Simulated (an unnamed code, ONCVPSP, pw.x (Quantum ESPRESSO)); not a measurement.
**pw.x on bcc H: one setting changed**

Potential: optimised norm-conserving Vanderbilt (ONCV), ONCVPSP 4.0.1.1 (patched build), PBE; core none, reference 1s1; waves: 1s: rc 0.75 bohr, ncon 3, nbas 7, qcut 7.5 1/bohr, 2 projectors, debl 0.5 Ha; p scattering state at 0.04 Ha: rc 0.70 bohr, ncon 3, nbas 6, qcut 12.3 1/bohr, 1 projector; local part: polynomial inside 0.60 bohr (lpopt 4, dvloc0 -2 Ha); core correction: none.

The reference run (k-mesh 18³, cutoffs 140/560 Ry, Fermi–Dirac 0.01 Ry, mixing_beta 0.4, conv_thr 1e-9, no spin) gives -3.41 GPa at 3.033 Å³/atom, where all-electron LAPW gives -2.27 GPa. This run, with its own iteration cap, changes nbnd to 1, a wrong or extreme entry chosen on purpose.

```
&control
  calculation='scf', prefix='x', pseudo_dir='./', outdir='./tmp', tstress=.true., disk_io='none'
/
&system
  ibrav=0, nat=1, ntyp=1, ecutwfc=140, ecutrho=560, nbnd=1,
  occupations='smearing', smearing='fd', degauss=0.01
/
&electrons
  conv_thr=1e-09, mixing_beta=0.4, electron_maxstep=70
/
ATOMIC_SPECIES
H 1.0 H.UPF
CELL_PARAMETERS angstrom
  -0.91187954 0.91187954 0.91187954
  0.91187954 -0.91187954 0.91187954
  0.91187954 0.91187954 -0.91187954
ATOMIC_POSITIONS crystal
H 0.0000 0.0000 0.0000
K_POINTS automatic
18 18 18 0 0 0
```

```bash
pw.x < H.scf.in > H.scf.out
```

Q: How does the run end?

A: It converges in 3 iterations; the free energy moves by +0.0 meV/atom and the pressure by +0.00 GPa. The result is that of the reference run.

```
Message from routine setup:
     using ibrav=0 with symmetry is DISCOURAGED, use correct ibrav instead
     lattice parameter (alat)  =       2.9847  a.u.
     unit-cell volume          =      20.4677 (a.u.)^3
     number of electrons       =         1.00
     number of Kohn-Sham states=            1
     kinetic-energy cutoff     =     140.0000  Ry
     charge density cutoff     =     560.0000  Ry
     scf convergence threshold =      1.0E-09
     Exchange-correlation= PBE
     number of k points=   195  Fermi-Dirac smearing, width (Ry)=  0.0100
     iteration #  1     ecut=   140.00 Ry     beta= 0.40
     total energy              =      -1.07644201 Ry
     estimated scf accuracy    <       0.00000097 Ry
     iteration #  2     ecut=   140.00 Ry     beta= 0.40
     total energy              =      -1.07644510 Ry
     estimated scf accuracy    <       0.00000038 Ry
     iteration #  3     ecut=   140.00 Ry     beta= 0.40
     the Fermi energy is     3.5632 ev
!    total energy              =      -1.07644520 Ry
     estimated scf accuracy    <          1.1E-10 Ry
     smearing contrib. (-TS)   =      -0.00045171 Ry
     The total energy is F=E-TS. E is the sum of the following terms:
     one-electron contribution =       0.62454179 Ry
     hartree contribution      =       0.01851593 Ry
     xc contribution           =      -0.66310065 Ry
     ewald contribution        =      -1.05595055 Ry
     convergence has been achieved in   3 iterations
          total   stress  (Ry/bohr**3)                   (kbar)     P=      -34.13
     Message from routine punch:
     Nothing written, as per user request (disk_io='none')
```

The run took about 1.9 s on one core of a shared host (Neoverse-N1, 64 threads, 124 GiB, load 57).

The version of Quantum ESPRESSO was 7.5.
